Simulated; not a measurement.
## How far is this CdC2 from the hull?

These are results of an electronic-structure code, DFT PBE, scalar-relativistic, plane waves, PAW, not measurements. Settings: cutoff 420 eV, Γ-centred meshes spaced at most about 0.3 Å⁻¹, and about 0.25 Å⁻¹ or finer for metals (2π included), Gaussian smearing. No spin polarisation.

The zero of energy is the elements' standard structures at the same level; no fitted shifts are applied.

These are static total energies at zero pressure. The reference form of C is held partly by dispersion forces, which this level lacks.

The competitors are the elements and 1 reference phase of this chemical system (from databases or known types: CdC2), relaxed at the same level; other known phases may be missing.

The candidate was reached from: MB2-top type. This is a two-dimensional sheet: the third axis spans vacuum and isn't periodic.

```
CELL_PARAMETERS angstrom
2.58593 0.00000 0.00000
-1.29296 2.23948 0.00000
0.00000 0.00000 32.06633
ATOMIC_POSITIONS crystal
Cd 0.00000 0.00000 0.33012
C 0.33333 0.66667 0.18129
C 0.66667 0.33333 0.18129
```

Q: Is it stable, and against what?

A: Not stable. Its formation energy is 0.377 eV/atom. The lowest competing mixture at this composition is this:

```
phase  space group   source  share of atoms  ΔE_f (eV/atom)
   Cd            -  element          0.3333         -0.0026
    C            -  element          0.6667         -0.0002
```

The lowest database cells of Cd (-0.0026) and C (-0.0002) lie slightly below the reference, hence the non-zero entries.

The mixture lies at -0.001 eV/atom, and the candidate lies 0.38 eV/atom above it. The rivals are bulk phases, so the margin includes the cost of making a free sheet. It holds C–C nets (shortest 1.49 Å).
